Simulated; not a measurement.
Crystal: BAs.

```
B As
1.0
     2.12755    0.00000    0.00000
     0.00000    3.17406    0.00000
     0.00000    0.00000    4.95098
B As
1 1
Direct
  0.00000 0.50000 0.00000
  0.50000 0.50000 0.50000
```

The cell was built by a generator and needn't be a form met in nature.

| Property | Result |
| --- | --- |
| Program | unnamed code |
| Task | relaxation of cell and atoms |
| Functional | PBE |
| Dispersion | D3(BJ) |
| Potentials or basis | built-in PAW |
| Cutoff | 420 eV (not typed: the program's choice for these potentials) |
| k mesh | 12 × 8 × 6 |
| Occupations | fermi-dirac, width 0.05 eV |
| Spin | no spin polarisation |

At the start: volume 16.72 Å³/atom.

How do energy, volume and symmetry change on relaxing?

It ends after 31 steps and the volume is 12.52 Å³/atom (-25.1 %); space group P4/mmm (No. 123, to 0.05 Å).

The path:
| step | energy change (eV) | largest force (eV/Å) | volume (Å³) |
| --- | --- | --- | --- |
| 1 | 0.0000 | 0.0000 | 33.43 |
| 2 | -0.4072 | 0.0000 | 32.05 |
| 3 | -0.7230 | 0.0000 | 30.18 |
| 4 | -1.0084 | 0.0000 | 29.62 |
| 5 | -1.2441 | 0.0000 | 28.18 |
| 6 | -1.3547 | 0.0000 | 27.43 |
| 7 | -1.3631 | 0.0000 | 28.50 |
| 8 | -1.3749 | 0.0000 | 28.12 |
| 9 | -1.3764 | 0.0000 | 28.13 |
| 10 | -1.3772 | 0.0000 | 28.14 |
| 11 | -1.3783 | 0.0000 | 28.14 |
| 12 | -1.3838 | 0.0000 | 28.07 |
| 13 | -1.3949 | 0.0000 | 28.05 |
| 14 | -1.4143 | 0.0000 | 27.85 |
| 15 | -1.4762 | 0.0000 | 27.45 |
| 16 | -1.6612 | 0.0000 | 25.94 |
| 17 | -1.7555 | 0.0000 | 24.59 |
| 18 | -1.9186 | 0.0000 | 23.94 |
| 19 | -2.0534 | 0.0000 | 23.26 |
| 20 | -2.0826 | 0.0000 | 24.28 |
| 21 | -2.0850 | 0.0000 | 24.21 |
| 22 | -2.0850 | 0.0000 | 24.19 |
| 23 | -2.0851 | 0.0000 | 24.19 |
| 24 | -2.2589 | 0.0000 | 24.19 |
| 25 | -2.2986 | 0.0000 | 24.72 |
| 26 | -2.2998 | 0.0000 | 25.03 |
| 27 | -2.3001 | 0.0000 | 25.04 |
| 28 | -2.3001 | 0.0000 | 25.04 |
| 29 | -2.3008 | 0.0000 | 25.04 |
| 30 | -2.3008 | 0.0000 | 25.05 |
| 31 | -2.3008 | 0.0000 | 25.05 |

Final structure:
```xyz
2
Lattice="3.1183 0.0000 0.0000 0.0000 2.5656 0.0000 0.0000 0.0000 3.1309" Properties=species:S:1:pos:R:3 pbc="T T T"
B     0.0000    1.2828    0.0000
As    1.5591    1.2828    1.5655
```

Caveat: the volume moved by over 15 %; the plane-wave basis is chosen anew once the cell has moved, so the energies of steps on either side of that aren't comparable.

The PBE+D3(BJ) cell relaxation behind this (2 atoms in its input) took 55 s of wall time on 2 threads of Arm Neoverse V2, with a peak memory of 0.36 GiB. Launch command: `dft run input.yaml --threads 2 --pin off --max-ram 5632MiB --backend cpu --events-out ev --progress --plain --runs-dir out`. The host was shared, and the program was a development build.
